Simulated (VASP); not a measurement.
Here is a VASP 6.6.1 calculation.

INCAR

```
ALGO = Normal
EDIFF = 1E-7
ENCUT = 520
GGA = PE
ISIF = 2
ISMEAR = -1
LASPH = T
LCHARG = F
LREAL = F
LWAVE = F
NBANDS = 24
NELM = 60
PREC = Accurate
SIGMA = 0.05
```

The input KPOINTS:

```
k-points
0
Gamma
  6 6 6
```

File POSCAR:

```
CaS
1.0
    0.0000000000      3.7191550700      3.7191550700
    3.7191550700      0.0000000000      3.7191550700
    3.7191550700      3.7191550700      0.0000000000
Ca S
2 2
Direct
    0.2500000000      0.2500000000      0.2500000000
    0.0000000000      0.0000000000      0.0000000000
    0.7500000000      0.7500000000      0.7500000000
    0.5000000000      0.5000000000      0.5000000000
```

Potentials or basis: VASP PAW PBE potentials, release 64 (Ca_sv, S).

The run is started by

```console
$ cat potpaw_PBE.64/Ca_sv/POTCAR potpaw_PBE.64/S/POTCAR > POTCAR
$ mpirun -np 1 vasp_std > vasp.out
```

Problem. Estimate the pressure.

Solution. -6.0 GPa.

Problem. Estimate the band gap on the k mesh.

Solution. 0.18 eV, indirect (least direct gap 1.23 eV).

A k mesh can miss the band edges. PBE gaps usually lie below the measured ones, often by a third to a half.

The PBE single point behind this (4 atoms in its input) took 20 s on one MPI rank of Intel Xeon 6975P-C (Granite Rapids). The host was shared, so the time is rough.
